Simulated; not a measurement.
## How far is this Mg₃Cd₂O₅ from the hull?

Computed with an electronic-structure code, DFT PBE, scalar-relativistic, plane waves, PAW. All cells share a 420 eV cutoff and Γ-centred k meshes spaced at most about 0.3 Å⁻¹ (about 0.25 or finer for metals, 2π included). No spin polarisation.

The zero of energy is the elements' standard structures at the same level (O₂ as a molecule); no fitted shifts are applied.

All energies are static (0 K, no zero-point motion).

The competitors are the elements and 14 reference phases of this chemical system (from databases or known types, among them CdO, CdO2, Mg15Cd, Mg2Cd, Mg3Cd, Mg5Cd, Mg7Cd, MgCd), relaxed at the same level; other known phases may be missing.

The candidate was reached from: Mg and Cd ordered on rock salt sites.

```yaml
crystal:
  lattice:
    - [-1.59436, 1.59436, 11.26750]
    - [1.59436, -1.59436, 11.26750]
    - [1.59436, 1.59436, -11.26750]
  atoms:
    - { symbol: Mg, position: [0.90794, 0.90794, 0.00000] }
    - { symbol: Mg, position: [0.50000, 0.50000, 0.00000] }
    - { symbol: Mg, position: [0.09206, 0.09206, 0.00000] }
    - { symbol: Cd, position: [0.69514, 0.69514, 0.00000] }
    - { symbol: Cd, position: [0.30486, 0.30486, 0.00000] }
    - { symbol: O, position: [0.00000, 0.00000, 0.00000] }
    - { symbol: O, position: [0.59073, 0.59073, 0.00000] }
    - { symbol: O, position: [0.18965, 0.18965, 0.00000] }
    - { symbol: O, position: [0.81035, 0.81035, 0.00000] }
    - { symbol: O, position: [0.40927, 0.40927, 0.00000] }
```

Task: Is it stable, and against what?

Result: Not stable. Its formation energy is -1.933 eV/atom. The lowest competing mixture at this composition is this:

| phase | space group | source | share of atoms | ΔE_f (eV/atom) |
| --- | --- | --- | --- | --- |
| CdO | Fm-3m (No. 225) | textbook type | 0.4000 | -1.010 |
| MgO | Fm-3m (No. 225) | Materials Project | 0.6000 | -2.685 |

The mixture lies at -2.015 eV/atom, and the candidate lies 82 meV/atom above it (81 meV/atom from unrounded values). The candidate matches no cell in the subsets of the Crystallography Open Database and the Materials Project at hand. It is metastable at best. Whether it is a true minimum wasn't tested by phonons.
